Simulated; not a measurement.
Start of a relaxation of Zn₃In₄O:

```
Zn In O
1.0
     3.53817   -5.00552    0.00000
     3.53817    5.00552    0.00000
     0.00000    0.00000    3.54411
Zn In O
3 4 1
Cartesian
  3.5382 0.0000 0.0000
  1.7691 2.5028 1.7721
  1.7691 -2.5028 1.7721
  3.5382 2.4710 0.0000
  5.2653 0.0000 1.7721
  1.8110 0.0000 1.7721
  3.5382 -2.4710 0.0000
  0.0000 0.0000 0.0000
```

These are results of an electronic-structure code, DFT PBE, scalar-relativistic, plane waves, PAW, not measurements. Cutoff 420 eV, Gaussian smearing, Γ-centred meshes. Cell and atoms relax first on a coarse mesh, the cell is then made exact in the group found at 0.06 to 0.08 Å, and last on a converged mesh; the steps can't lower the symmetry of their start. No spin polarisation.

A guess keeps its type if space group and coordination stay and the shape of the cell changes little (axis ratios within about 15 %, angles within 6°); the volume may change.

Question: Does this structure survive the relaxation?

Answer: It doesn't keep its type. The symmetry stays Cmmm (No. 65). The volume per atom grows by 34.3 %, from 15.7 to 21.1 Å³. The shortest distance goes from 2.47 Å (Zn–In) to 2.43 Å (In–O). Counting neighbours within 15 % of an atom's shortest distance, the start has In 6, O 6, Zn 6 and the end In 2/6, O 6, Zn 6/8. In detail, at the end around Zn on a site of symmetry mmm lie 2 In at 2.91 Å, 2 Zn at 3.29 Å and 4 In at 3.32 Å; around In on a site of symmetry m2m lie 1 O at 2.58 Å and 5 Zn at 2.86–2.91 Å; around O lie 4 In at 2.43 Å and 2 In at 2.58 Å; 2 more sites not described.

```xyz
8
Lattice="4.6742 -5.4839 0.0000 4.6742 5.4839 0.0000 0.0000 0.0000 3.2898" Properties=species:S:1:pos:R:3 pbc="T T T"
Zn    4.6742    0.0000    0.0000
Zn    2.3371    2.7419    1.6449
Zn    2.3371   -2.7419    1.6449
In    4.6742    2.9063    0.0000
In    7.5636    0.0000    1.6449
In    1.7847    0.0000    1.6449
In    4.6742   -2.9063    0.0000
O     0.0000    0.0000    0.0000
```

Energies over the elements count from the elements' standard structures at the same level (O₂ as a molecule), with no fitted energy shifts.

Question: At what energy does it end?

Answer: −0.13 eV/atom.

The last run used a 6×6×10 mesh (in the run's order of axes) for its 8-atom cell and Gaussian smearing of 0.10 eV. A structure relaxed within its symmetry needn't be a true minimum. Another cell of the same search, in P3m1, lies 83 meV/atom lower, so this cell isn't the stable form at this level.

In counts of neighbours, a slash parts the counts of unlike sites.

Wall time of the runs with 8 atoms in the input, where recorded: PBE single point (2 runs), 36 to 38 s each; PBE cell relaxation (4 runs), 40 s to 6.5 min each. They ran on one thread of Intel Xeon 6975P-C (Granite Rapids). Launch command: `dft run input.yaml --threads 1 --pin off --max-ram 2560MiB --backend cpu --events-out ev --progress --plain --runs-dir out`. This isn't a like-for-like benchmark. The hosts were shared, and the program was a development build.
